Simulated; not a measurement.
# ZnCdSe2: the cell at several levels of theory, part 2 of 2

The system is an ordered 4-atom cell of ZnCdSe2 on the zincblende lattice (R3m), a generated structure that needn't be the ground state.

Plane waves.

**3. r2SCAN: cell and atoms**

Start: the result of step 2.

input.yaml reads:

```yaml
crystal:
  lattice:
    - [2.1046341339, 1.2151110838, 6.9269832041]
    - [-2.1046341339, 1.2151110838, 6.9269832041]
    - [0.0, -2.4302221675, 6.9269832041]
  atoms:
    - { symbol: Zn, position: [1.0003557517, 0.0003557517, 0.0003557517] }
    - { symbol: Cd, position: [0.4984227852, 0.4984227852, 0.4984227852] }
    - { symbol: Se, position: [0.3699098001, 0.3699098001, 0.3699098001] }
    - { symbol: Se, position: [0.881311663, 0.881311663, 0.881311663] }
kpoints:
  mp_grid: { grid: [6, 6, 6] }
hamiltonian:
  xc: r2scan
scf:
  occupations: { method: fermi_dirac, width: 0.02 }
relax:
  f_tol: 0.005
  cell: {}
```

The run is started by

```console
$ dft run input.yaml --threads 2 --pin off --max-ram 2211MiB --backend cpu --events-out ev --progress --plain --runs-dir out
```

The log of the run:

```text
Warning: RAYON_NUM_THREADS=2 ignored (pool sized by the plan → 2); use --threads N
basis.fft_grid_basis auto: the FFT boxes are laid along the combinations [[1, 0, -1], [0, 1, -1], [0, 0, 1]] of the cell's own vectors, 4.209, 4.209 and 7.341 Å long. The dense box has 32×32×54 points. Along the cell's own vectors, as sized, it would have 54×54×54, 2.85 times as many. Of the 6 symmetry operations that the crystal satisfies within crystal.symmetry.tolerance (time reversal apart; of a slab, those that keep its plane) the dense box along the cell's own vectors carries 6, and the one as laid loses 4 of those. basis.fft_grid_basis: typed keeps the cell's own vectors: state it where this run's energies or levels are differenced outside the engine with another run's, or held beside a run that keeps those vectors.
Engine: dft, aarch64-unknown-linux-gnu
Pseudopotentials: kind: paw
Pseudopotential: Zn, paw, valence charge 12, recommended cutoff 500 eV (meta_gga), Zn.paw
Pseudopotential: Cd, paw, valence charge 20, recommended cutoff 500 eV (meta_gga), Cd.paw
Pseudopotential: Se, paw, valence charge 16, recommended cutoff 500 eV (meta_gga), Se.paw
Functional definition: r2SCAN
  parameter k0 = 0.174
  parameter k1 = 0.065
  parameter a1 = 4.9479
  exchange = r2scan_x(k0 = k0, k1 = k1, a1 = a1)
  correlation = r2scan_c
Crystal: 4 atoms, lattice volume = 106.289 Å³
Basis set: ecut = 500 eV, 2713 PW (Γ), FFT grids on a1−a3, a2−a3, a3, exchange–correlation on 128×128×216 points (64 copies of the dense FFT grid, shifted against one another)
Bands: 39, of which v1, the nominal top of the filled ones, is band 32 counted from 1 (31 counted from 0)
Symmetry: 6 space group operations
Space group: R3m (ITA 160), of the structure as read, at distance tolerance 4.7e-5 Å
k-points: 32 of 216 (time reversal used)
Non-local potential: Zn, projectors of the file, l = 0: 2, l = 1: 2, l = 2: 3, l = 3: 1
Non-local potential: Cd, projectors of the file, l = 0: 3, l = 1: 2, l = 2: 2, l = 3: 1
Non-local potential: Se, projectors of the file, l = 0: 2, l = 1: 2, l = 2: 3, l = 3: 1
PAW form: soft (Blöchl's): semilocal exchange-correlation on the pseudo side does not see the compensation charge
PAW frozen core: Zn, regenerated for the run's functional (the file was generated under x = pbe(κ = 0.804, μ = 0.2195149727645171), c = pbe(β = 0.06672455060314922))
PAW frozen core: Cd, regenerated for the run's functional (the file was generated under x = pbe(κ = 0.804, μ = 0.2195149727645171), c = pbe(β = 0.06672455060314922))
PAW frozen core: Se, regenerated for the run's functional (the file was generated under x = pbe(κ = 0.804, μ = 0.2195149727645171), c = pbe(β = 0.06672455060314922))
PAW one-centre angular grid: Zn, 590 points (default); XC on 261 of its mesh's 2673 points in the sphere
PAW one-centre angular grid: Cd, 590 points (default); XC on 160 Gauss nodes
PAW one-centre angular grid: Se, 590 points (default); XC on 160 Gauss nodes
Initial density: superposition of atomic densities (neutral atoms: chi_scale 0, normalization atom), corrected by the library's trained network
Initial wavefunctions: pseudopotential atomic-orbital guess
Functional: x = r2scan, c = r2scan; τ floored in thin density (d = 2e-4 eV/Å³)
SCF iter   1: F=—  HF=-22553.198461 eV  |F-HF|=—  |Δ(HF+E_count)|=         —  Δρ=1.02e-2  dr2=5.42e-2  dr2_τ=1.95e-2  ethr=1.77e-3  ⟨swp⟩=6.3  Hψ=4828  notcnv=0
preconditioner: auto → Resta (q_TF=auto, 2.507 Å⁻¹)  ε∞=4.2  [insulator: Δε(μ)=1.110 eV  Ē_g=12.170 eV  σ=0.020 eV  W_gap=1.00  n_scr=28 (ndim 8)  ℏωp=21.6 eV  f_vac=0.176  D(μ)=0.00/eV (n_scr^D=0)  ε∞_Penn≈4.2]
SCF iter   2: F=—  HF=-22553.200737 eV  |F-HF|=—  |Δ(HF+E_count)|=   2.28e-3  Δρ=2.52e-3  dr2=4.85e-3  dr2_τ=6.83e-4  ethr=8.46e-5  ⟨swp⟩=2.0  Hψ=2143  notcnv=0  defer=63
SCF iter   3: F=—  HF=-22553.200305 eV  |F-HF|=—  |Δ(HF+E_count)|=   4.33e-4  Δρ=2.44e-3  dr2=3.37e-3  dr2_τ=1.60e-4  ethr=7.57e-6  ⟨swp⟩=2.0  Hψ=1971  notcnv=0  defer=31
automatic band count: iteration 3 solves 38 bands in place of 39: the levels show a gap, and the empty bands left out lie too high to hold charge; the band table lists the bands solved (type scf.n_extra_bands for more)
SCF iter   4: F=—  HF=-22553.200499 eV  |F-HF|=—  |Δ(HF+E_count)|=   1.94e-4  Δρ=3.21e-4  dr2=1.37e-4  dr2_τ=4.69e-6  ethr=5.27e-6  ⟨swp⟩=2.0  Hψ=1698  notcnv=0  defer=31
SCF iter   5: F=—  HF=-22553.200562 eV  |F-HF|=—  |Δ(HF+E_count)|=   6.30e-5  Δρ=1.65e-4  dr2=3.22e-5  dr2_τ=7.87e-7  ethr=2.14e-7  ⟨swp⟩=2.0  Hψ=1957  notcnv=0  defer=31
SCF iter   6: F=—  HF=-22553.200596 eV  |F-HF|=—  |Δ(HF+E_count)|=   3.49e-5  Δρ=3.73e-5  dr2=2.04e-6  dr2_τ=1.01e-7  ethr=5.03e-8  ⟨swp⟩=2.0  Hψ=1761  notcnv=0  defer=31
SCF iter   7: F=—  HF=-22553.200597 eV  |F-HF|=—  |Δ(HF+E_count)|=   5.72e-7  Δρ=1.91e-5  dr2=3.43e-7  dr2_τ=1.12e-8  ethr=3.19e-9  ⟨swp⟩=2.0  Hψ=2093  notcnv=0  defer=31
SCF iter   8: F=-22553.200597 eV  HF=-22553.200597 eV  |F-HF|=7.46e-10  |Δ(HF+E_count)|=   2.18e-7  Δρ=7.22e-6  dr2=5.77e-8  dr2_τ=8.31e-10  ethr=1.56e-10  ⟨swp⟩=4.0  Hψ=4416  notcnv=0
SCF 1 converged in 8 iterations: F = -22553.200597 eV  dr2 = 5.77e-8
relax step   1: F+E_penalty+E_count = -22553.20059718 eV  Δ(F+E_penalty+E_count) = +0.000e0 eV  max|allowed force component| = 3.720e-2 eV/Å  Δτ_max = 0.0000 Å  P = -1.768 GPa  Ω = 106.289 Å³  (8 SCF iters, dr2 threshold 1.00e-7 eV, accepted)
Crystal: 4 atoms, lattice volume = 102.267 Å³
Basis set: ecut = 500 eV, 2587 PW (Γ), FFT grids on a1−a3, a2−a3, a3, exchange–correlation on 128×128×216 points (64 copies of the dense FFT grid, shifted against one another)
Initial density: handed on by an earlier stage of this run
Initial wavefunctions: those handed on with the density
iter 1 solved again at ethr=9.21e-6 eV; its pass at ethr=3.10e-3 eV (dr2=5.89e-3 eV) is discarded
SCF iter   1: F=—  HF=-22553.157056 eV  |F-HF|=—  |Δ(HF+E_count)|=         —  Δρ=1.89e-3  dr2=5.85e-3  dr2_τ=4.22e-2  ethr=9.21e-6  ⟨swp⟩=2.0  Hψ=5899  notcnv=0
automatic band count: iteration 1 solves 37 bands in place of 39: the levels show a gap, and the empty bands left out lie too high to hold charge; the band table lists the bands solved (type scf.n_extra_bands for more)
preconditioner: auto → Resta (q_TF=auto, 2.523 Å⁻¹)  ε∞=4.7  [insulator: Δε(μ)=1.160 eV  Ē_g=11.500 eV  σ=0.020 eV  W_gap=1.00  n_scr=28 (ndim 8)  ℏωp=22.0 eV  f_vac=0.158  D(μ)=0.00/eV (n_scr^D=0)  ε∞_Penn≈4.7]
SCF iter   2: F=—  HF=-22553.219259 eV  |F-HF|=—  |Δ(HF+E_count)|=   6.22e-2  Δρ=8.86e-4  dr2=9.97e-4  dr2_τ=7.18e-5  ethr=9.13e-6  ⟨swp⟩=3.1  Hψ=2524  notcnv=0
SCF iter   3: F=—  HF=-22553.219128 eV  |F-HF|=—  |Δ(HF+E_count)|=   1.31e-4  Δρ=5.11e-4  dr2=3.48e-4  dr2_τ=6.40e-6  ethr=1.56e-6  ⟨swp⟩=2.8  Hψ=2211  notcnv=0
SCF iter   4: F=—  HF=-22553.219113 eV  |F-HF|=—  |Δ(HF+E_count)|=   1.53e-5  Δρ=2.17e-4  dr2=4.45e-5  dr2_τ=8.82e-7  ethr=5.44e-7  ⟨swp⟩=2.0  Hψ=1564  notcnv=0
SCF iter   5: F=—  HF=-22553.219112 eV  |F-HF|=—  |Δ(HF+E_count)|=   1.34e-6  Δρ=9.63e-5  dr2=9.00e-6  dr2_τ=3.29e-7  ethr=6.96e-8  ⟨swp⟩=2.1  Hψ=1766  notcnv=0
SCF iter   6: F=—  HF=-22553.219109 eV  |F-HF|=—  |Δ(HF+E_count)|=   2.19e-6  Δρ=5.94e-5  dr2=2.48e-6  dr2_τ=7.20e-8  ethr=1.41e-8  ⟨swp⟩=2.0  Hψ=1534  notcnv=0
SCF iter   7: F=-22553.219110 eV  HF=-22553.219110 eV  |F-HF|=5.54e-8  |Δ(HF+E_count)|=   8.12e-7  Δρ=1.82e-5  dr2=3.12e-7  dr2_τ=5.01e-9  ethr=6.25e-10  ⟨swp⟩=3.2  Hψ=4551  notcnv=0
SCF 2 converged in 7 iterations: F = -22553.219110 eV  dr2 = 3.12e-7
relax step   2: F+E_penalty+E_count = -22553.21911031 eV  Δ(F+E_penalty+E_count) = -1.851e-2 eV  max|allowed force component| = 1.399e-1 eV/Å  Δτ_max = 0.0077 Å  P = +0.351 GPa  Ω = 102.267 Å³  energy of the carried Pulay correction = +7.939e-4 eV  (7 SCF iters, dr2 threshold 4.00e-7 eV, accepted)
Crystal: 4 atoms, lattice volume = 102.773 Å³
Basis set: ecut = 500 eV, 2629 PW (Γ), FFT grids on a1−a3, a2−a3, a3, exchange–correlation on 128×128×216 points (64 copies of the dense FFT grid, shifted against one another)
iter 1 solved again at ethr=2.52e-6 eV; its pass at ethr=3.10e-3 eV (dr2=1.61e-3 eV) is discarded
SCF iter   1: F=—  HF=-22553.218788 eV  |F-HF|=—  |Δ(HF+E_count)|=         —  Δρ=1.23e-3  dr2=1.58e-3  dr2_τ=3.89e-3  ethr=2.52e-6  ⟨swp⟩=2.0  Hψ=5471  notcnv=0
automatic band count: iteration 1 solves 37 bands in place of 39: the levels show a gap, and the empty bands left out lie too high to hold charge; the band table lists the bands solved (type scf.n_extra_bands for more)
preconditioner: auto → Resta (q_TF=auto, 2.521 Å⁻¹)  ε∞=4.7  [insulator: Δε(μ)=1.208 eV  Ē_g=11.439 eV  σ=0.020 eV  W_gap=1.00  n_scr=28 (ndim 8)  ℏωp=22.0 eV  f_vac=0.164  D(μ)=0.00/eV (n_scr^D=0)  ε∞_Penn≈4.7]
SCF iter   2: F=—  HF=-22553.221129 eV  |F-HF|=—  |Δ(HF+E_count)|=   2.34e-3  Δρ=5.65e-4  dr2=2.28e-4  dr2_τ=5.43e-6  ethr=2.46e-6  ⟨swp⟩=2.0  Hψ=1920  notcnv=0
SCF iter   3: F=—  HF=-22553.221110 eV  |F-HF|=—  |Δ(HF+E_count)|=   1.91e-5  Δρ=1.79e-4  dr2=2.37e-5  dr2_τ=1.36e-6  ethr=3.56e-7  ⟨swp⟩=2.0  Hψ=2129  notcnv=0
SCF iter   4: F=—  HF=-22553.221120 eV  |F-HF|=—  |Δ(HF+E_count)|=   9.94e-6  Δρ=8.85e-5  dr2=6.77e-6  dr2_τ=1.46e-7  ethr=3.70e-8  ⟨swp⟩=2.0  Hψ=1920  notcnv=0
SCF iter   5: F=—  HF=-22553.221121 eV  |F-HF|=—  |Δ(HF+E_count)|=   1.87e-6  Δρ=3.59e-5  dr2=1.57e-6  dr2_τ=5.05e-8  ethr=1.06e-8  ⟨swp⟩=2.0  Hψ=1536  notcnv=0
SCF iter   6: F=-22553.221122 eV  HF=-22553.221122 eV  |F-HF|=3.05e-8  |Δ(HF+E_count)|=   3.58e-7  Δρ=1.20e-5  dr2=2.18e-7  dr2_τ=2.55e-9  ethr=6.25e-10  ⟨swp⟩=4.0  Hψ=4384  notcnv=0
SCF 3 converged in 6 iterations: F = -22553.221122 eV  dr2 = 2.18e-7
relax step   3: F+E_penalty+E_count = -22553.22112189 eV  Δ(F+E_penalty+E_count) = -2.012e-3 eV  max|allowed force component| = 3.770e-2 eV/Å  Δτ_max = 0.0165 Å  P = +0.000 GPa  Ω = 102.773 Å³  energy of the carried Pulay correction = +6.923e-4 eV  (6 SCF iters, dr2 threshold 4.00e-7 eV, accepted)
Crystal: 4 atoms, lattice volume = 102.803 Å³
Basis set: ecut = 500 eV, 2617 PW (Γ), FFT grids on a1−a3, a2−a3, a3, exchange–correlation on 128×128×216 points (64 copies of the dense FFT grid, shifted against one another)
iter 1 solved again at ethr=1.30e-7 eV; its pass at ethr=3.10e-3 eV (dr2=8.34e-5 eV) is discarded
SCF iter   1: F=—  HF=-22553.221203 eV  |F-HF|=—  |Δ(HF+E_count)|=         —  Δρ=2.70e-4  dr2=7.79e-5  dr2_τ=6.79e-5  ethr=1.30e-7  ⟨swp⟩=2.3  Hψ=4940  notcnv=0
automatic band count: iteration 1 solves 37 bands in place of 39: the levels show a gap, and the empty bands left out lie too high to hold charge; the band table lists the bands solved (type scf.n_extra_bands for more)
preconditioner: auto → Resta (q_TF=auto, 2.521 Å⁻¹)  ε∞=4.7  [insulator: Δε(μ)=1.199 eV  Ē_g=11.444 eV  σ=0.020 eV  W_gap=1.00  n_scr=28 (ndim 8)  ℏωp=22.0 eV  f_vac=0.164  D(μ)=0.00/eV (n_scr^D=0)  ε∞_Penn≈4.7]
SCF iter   2: F=—  HF=-22553.221232 eV  |F-HF|=—  |Δ(HF+E_count)|=   2.91e-5  Δρ=1.26e-4  dr2=1.09e-5  dr2_τ=1.25e-7  ethr=1.22e-7  ⟨swp⟩=2.0  Hψ=1760  notcnv=0
SCF iter   3: F=—  HF=-22553.221231 eV  |F-HF|=—  |Δ(HF+E_count)|=   3.40e-7  Δρ=3.44e-5  dr2=8.15e-7  dr2_τ=1.97e-8  ethr=1.71e-8  ⟨swp⟩=2.0  Hψ=2080  notcnv=0
SCF iter   4: F=—  HF=-22553.221232 eV  |F-HF|=—  |Δ(HF+E_count)|=   4.74e-7  Δρ=1.85e-5  dr2=2.89e-7  dr2_τ=4.33e-9  ethr=1.39e-10  ⟨swp⟩=5.0  Hψ=4747  notcnv=0
SCF iter   5: F=-22553.221232 eV  HF=-22553.221232 eV  |F-HF|=2.29e-10  |Δ(HF+E_count)|=   5.25e-9  Δρ=5.97e-6  dr2=4.77e-8  dr2_τ=9.97e-10  ethr=1.39e-10  ⟨swp⟩=3.0  Hψ=4630  notcnv=0
SCF 4 converged in 5 iterations: F = -22553.221232 eV  dr2 = 4.77e-8
relax step   4: F+E_penalty+E_count = -22553.22123196 eV  Δ(F+E_penalty+E_count) = -1.101e-4 eV  max|allowed force component| = 3.492e-3 eV/Å  Δτ_max = 0.0040 Å  P = -0.007 GPa  Ω = 102.803 Å³  energy of the carried Pulay correction = +6.863e-4 eV  (5 SCF iters, dr2 threshold 8.88e-8 eV, accepted)
Initial wavefunctions: pseudopotential atomic-orbital guess (no wavefunctions were taken with the density)
iter 1 solved again at ethr=7.40e-8 eV; its pass at ethr=3.10e-3 eV (dr2=4.74e-5 eV) is discarded
SCF iter   1: F=—  HF=-22553.220605 eV  |F-HF|=—  |Δ(HF+E_count)|=         —  Δρ=4.27e-5  dr2=3.54e-7  dr2_τ=2.34e-6  ethr=7.40e-8  ⟨swp⟩=3.0  Hψ=8463  notcnv=0
preconditioner: auto → Resta (q_TF=auto, 2.521 Å⁻¹)  ε∞=4.2  [insulator: Δε(μ)=1.199 eV  Ē_g=12.209 eV  σ=0.020 eV  W_gap=1.00  n_scr=28 (ndim 8)  ℏωp=22.0 eV  f_vac=0.163  D(μ)=0.00/eV (n_scr^D=0)  ε∞_Penn≈4.2]
SCF iter   2: F=—  HF=-22553.220627 eV  |F-HF|=—  |Δ(HF+E_count)|=   2.11e-5  Δρ=2.90e-5  dr2=2.98e-7  dr2_τ=5.61e-8  ethr=5.54e-10  ⟨swp⟩=2.0  Hψ=2209  notcnv=0
SCF iter   3: F=—  HF=-22553.220627 eV  |F-HF|=—  |Δ(HF+E_count)|=   1.40e-7  Δρ=7.29e-6  dr2=1.82e-8  dr2_τ=5.26e-9  ethr=4.66e-10  ⟨swp⟩=2.0  Hψ=1569  notcnv=0
SCF iter   4: F=—  HF=-22553.220627 eV  |F-HF|=—  |Δ(HF+E_count)|=   2.56e-8  Δρ=1.21e-6  dr2=1.96e-9  dr2_τ=7.89e-11  ethr=2.84e-11  ⟨swp⟩=2.0  Hψ=1825  notcnv=0
SCF iter   5: F=—  HF=-22553.220627 eV  |F-HF|=—  |Δ(HF+E_count)|=   2.35e-9  Δρ=7.03e-7  dr2=4.56e-10  dr2_τ=2.40e-11  ethr=3.06e-12  ⟨swp⟩=2.0  Hψ=1790  notcnv=0
SCF iter   6: F=—  HF=-22553.220627 eV  |F-HF|=—  |Δ(HF+E_count)|=  1.53e-10  Δρ=1.80e-7  dr2=4.82e-11  dr2_τ=2.29e-12  ethr=1.00e-12  ⟨swp⟩=2.0  Hψ=1968  notcnv=0
SCF iter   7: F=-22553.220627 eV  HF=-22553.220627 eV  |F-HF|=0.00e0  |Δ(HF+E_count)|=  3.64e-11  Δρ=6.85e-8  dr2=6.80e-12  dr2_τ=3.33e-13  ethr=1.00e-12  ⟨swp⟩=4.0  Hψ=4380  notcnv=0
SCF 5 converged in 7 iterations: F = -22553.220627 eV  dr2 = 6.80e-12
relax step   5: F+E_penalty+E_count = -22553.22062671 eV  Δ(F+E_penalty+E_count) = +6.053e-4 eV  max|allowed force component| = 3.443e-3 eV/Å  Δτ_max = 0.0000 Å  P = -0.013 GPa  Ω = 102.803 Å³  stress off target by 1.67e-2 GPa  SCF on the basis re-selected at this cell (its energy is not comparable with the rows above)  (7 SCF iters)
basis re-selected at this cell: Δ(F+E_penalty+E_count) = +6.053e-4 eV, ΔP = -0.006 GPa vs the last step (what re-selecting the basis moved, of the pressure what is left beyond the Pulay correction that the steps carried, after the strain that the cell walked since its last selection, with what the two solves' SCF thresholds leave and, on support functions, any second-order correction that the steps lacked; it is no measure of the basis error at this ecutwfc). This SCF's stress stands 1.67e-2 GPa from its target on what of the cell is left free (relax.cell.stress_tol is 5.00e-2 GPa) and its largest allowed force component is 3.44e-3 eV/Å (relax.f_tol is 5.00e-3 eV/Å): within both
SCF converged after 7 iterations
Free energy (F): -22553.220627 eV
Harris-Foulkes:  -22553.220627 eV  (|F-HF|=0.00e0)
Internal energy: -22553.220627 eV  (E = F + TS)
E sigma→0 (E₀):  -22553.220627 eV
Fermi energy:    7.419049 eV
--- Per-component energies (eV) ---
  E_band       = -1334.660373
  E_kinetic    = 873.532098
  E_local      = -10852.539503  (includes V_loc(G=0)·N_el)
  E_nonlocal   = -537.288949
  E_hartree    = 5110.650228
  E_xc         = -488.553473
  E_vxc        = -510.509992  (∫ρ·V_xc dr)
  E_paw        = -9807.397480  (= ΣΔE_a)
  E_vpaw       = -559.723935  (= ΣTr[D̂ρ^β])
  E_aug_tail   = -0.000474  (compensation charges beyond the density's cutoff)
  E_vtau       = 30.569888  (kinetic-family band-sum trace: ∫τ·v_τ [+ j·A + Jᵃ·Aᵃ] dr)
  E_ewald      = -6847.346145
  E_core_change = -4.276930  (= ΣΔE_core)
  E_smearing   = -0.000000  (= −TS)
  E_closure    = -0.000000  (closes the sum)
  Σ components = -22553.220627   (vs F -22553.220627, Δ=0.00e0)
--- Forces (eV/Å), atoms counted from 1 ---
  atom   1  Zn    -0.00000000    -0.00000000    -0.00344260
  atom   2  Cd    -0.00000000    -0.00000000    -0.00241000
  atom   3  Se     0.00000000     0.00000000     0.00244754
  atom   4  Se     0.00000000     0.00000000     0.00340790
  max |Σ_I F_I| component: 2.84e-6 eV/Å
--- Stress (GPa, compression-positive) ---
       -0.011236       0.000000       0.000000
        0.000000      -0.011236      -0.000000
        0.000000      -0.000000      -0.016661
  P = ⅓ Tr σ = -0.0130 GPa (-0.130 kbar)
--- Relaxed structure (4 steps of the walk, 4 accepted, 1 SCFs on fresh bases) ---
  F+E_penalty+E_count = -22553.22062671 eV   max|allowed force component| = 3.443e-3 eV/Å   (the final SCF, on the basis selected at the relaxed cell)
  cell:  # Å, volume = 102.8035 Å³
    - [2.079438341606452, 1.2005642863062278, 6.8631760750033095]
    - [-2.079438341606452, 1.2005642863062278, 6.8631760750033095]
    - [2.1276690981975038e-33, -2.4011285725629157, 6.8631760750119755]
  atoms:
    - { symbol: Zn, position: [1.0004061600638314, 0.00040616006383176195, 0.00040616006383176195] }
    - { symbol: Cd, position: [0.49817090351701665, 0.49817090351701665, 0.49817090351701665] }
    - { symbol: Se, position: [0.3697504009261397, 0.3697504009261397, 0.3697504009261397] }
    - { symbol: Se, position: [0.8816725354930119, 0.8816725354930119, 0.8816725354930118] }
```

Run time: 2.2 min. Hardware: 2 threads of an Arm CPU, shared host; peak memory 0.7 GiB.

The path of the relaxation:

```
step  energy change (meV/atom)  largest force (eV/Å)  pressure (GPa)  volume (Å³/atom)
   1                       0.0                0.0372           -1.77            26.572
   2                      -4.6                0.1399            0.35            25.567
   3                      -5.1                0.0377            0.00            25.693
   4                      -5.2                0.0035           -0.01            25.701
   5                      -5.0                0.0034           -0.01            25.701
```

Step 5 solves the same cell on a plane-wave basis chosen anew, so the energy can jump there without a move.

The table lists every geometry solved, with passes on a fresh basis, whose energies don't compare exactly with the rows above.

|  | before | after | change |
| --- | --- | --- | --- |
| a (Å) | 4.209 | 4.159 | -1.20 % |
| c (Å) | 20.781 | 20.590 | -0.92 % |
| volume (Å³/atom) | 26.572 | 25.701 | -3.28 % |
| shortest distance (Å) | 2.474 | 2.445 | -1.18 % |
| space group | R3m | R3m | same |

**4. Results**

The summary covers parts 1 to 2.

```
 level  a (Å)   c (Å)  volume (Å³/atom)  space group  SCF geometries
   PBE  4.209  20.781            26.572          R3m               8
r2SCAN  4.159  20.590            25.701          R3m               5
```

**Reading.** The first relaxation changed the volume by +17.2 % from the start. r2SCAN gives the smallest cell and PBE the largest; they differ by 3.4 % in volume, a mean of 1.1 % in length.
